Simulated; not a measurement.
This guess for HfIn₄SiO₆ is about to be relaxed.

```cif
data_structure
_symmetry_space_group_name_H-M 'P 1'
_symmetry_Int_Tables_number 1
_cell_length_a 5.1000
_cell_length_b 5.1000
_cell_length_c 8.1000
_cell_angle_alpha 90.000
_cell_angle_beta 90.000
_cell_angle_gamma 120.000
_cell_volume 182.46
loop_
_atom_site_label
_atom_site_type_symbol
_atom_site_fract_x
_atom_site_fract_y
_atom_site_fract_z
_atom_site_occupancy
Hf1 Hf 0.66667 0.33333 0.00000 1
In1 In 0.66667 0.33333 0.65000 1
In2 In 0.66667 0.33333 0.35000 1
In3 In 0.33333 0.66667 0.67000 1
In4 In 0.33333 0.66667 0.33000 1
Si1 Si 0.00000 0.00000 0.00000 1
O1 O 0.97333 0.69667 0.86500 1
O2 O 0.30333 0.02667 0.13500 1
O3 O 0.30333 0.27667 0.86500 1
O4 O 0.72333 0.69667 0.13500 1
O5 O 0.72333 0.02667 0.86500 1
O6 O 0.97333 0.27667 0.13500 1
```

The calculation used DFT PBE, scalar-relativistic, plane waves, PAW. Cutoff 420 eV, Gaussian smearing, Γ-centred meshes. Cell and atoms relax first on a coarse mesh, the cell is then made exact in the group found at 0.06 to 0.08 Å, and last on a converged mesh; the steps can't lower the symmetry of their start. No spin polarisation.

A guess keeps its type if space group and coordination stay and the shape of the cell changes little (axis ratios within about 15 %, angles within 6°); the volume may change.

**Question.** Does it keep its structure type, or change into something else?

**Answer.** It doesn't keep its type. The symmetry stays P312 (No. 149). The volume per atom grows by 34.7 %, from 15.2 to 20.5 Å³. The shortest distance goes from 1.84 Å (Si–O) to 1.83 Å (Si–O). The ratio c/a of the conventional cell changes by a factor of 1.28. Counting neighbours within 15 % of an atom's shortest distance, the start has Hf 6, In 4, O 2, Si 6 and the end Hf 6, In 3/6, O 2, Si 6. In detail, at the end Hf has 6 O at 2.08 Å, 3 Si at 3.00 Å, 8 In at 3.51–3.70 Å and 6 O at 3.59 Å; In on its first site has 3 O at 3.04 Å, 3 In at 3.28 Å, 1 Hf at 3.51 Å and 1 In at 3.51 Å; around Si lie 6 O at 1.83 Å and 3 Hf at 3.00 Å; O has 1 Si at 1.83 Å, 1 Hf at 2.08 Å, 1 In at 2.23 Å, 4 O at 2.50–2.68 Å, 1 In at 3.04 Å and 3 O at 3.05–3.10 Å; 1 more site not described.

```
Hf In Si O
1.0
     5.18943    0.00000    0.00000
    -2.59471    4.49418    0.00000
     0.00000    0.00000   10.53774
Hf In Si O
1 4 1 6
Direct
  0.66667 0.33333 0.00000
  0.66667 0.33333 0.66676
  0.66667 0.33333 0.33324
  0.33333 0.66667 0.79358
  0.33333 0.66667 0.20642
  0.00000 0.00000 0.00000
  0.98060 0.70234 0.89985
  0.29766 0.01940 0.10015
  0.29766 0.27826 0.89985
  0.72174 0.70234 0.10015
  0.72174 0.01940 0.89985
  0.98060 0.27826 0.10015
```

The last run used a 6×6×4 mesh (in the run's order of axes) for its 12-atom cell and Gaussian smearing of 0.10 eV. These runs have no spin–orbit coupling, which can matter for Hf. A structure relaxed within its symmetry needn't be a true minimum. Another cell of the same search, in P312, lies 65 meV/atom lower, so this cell isn't the stable form at this level.

In counts of neighbours, a slash parts the counts of unlike sites.

Timing: 3 of the runs behind this (PBE cell relaxation; inputs of 12 atoms) needed 70 s to 5.3 min of wall time each, on one thread of AMD EPYC 7R43 (Zen 3). Launch command: `dft run input.yaml --threads 1 --pin off --max-ram 2816MiB --backend cpu --events-out ev --progress --plain --runs-dir out`. The hosts were shared, and the program was a development build.
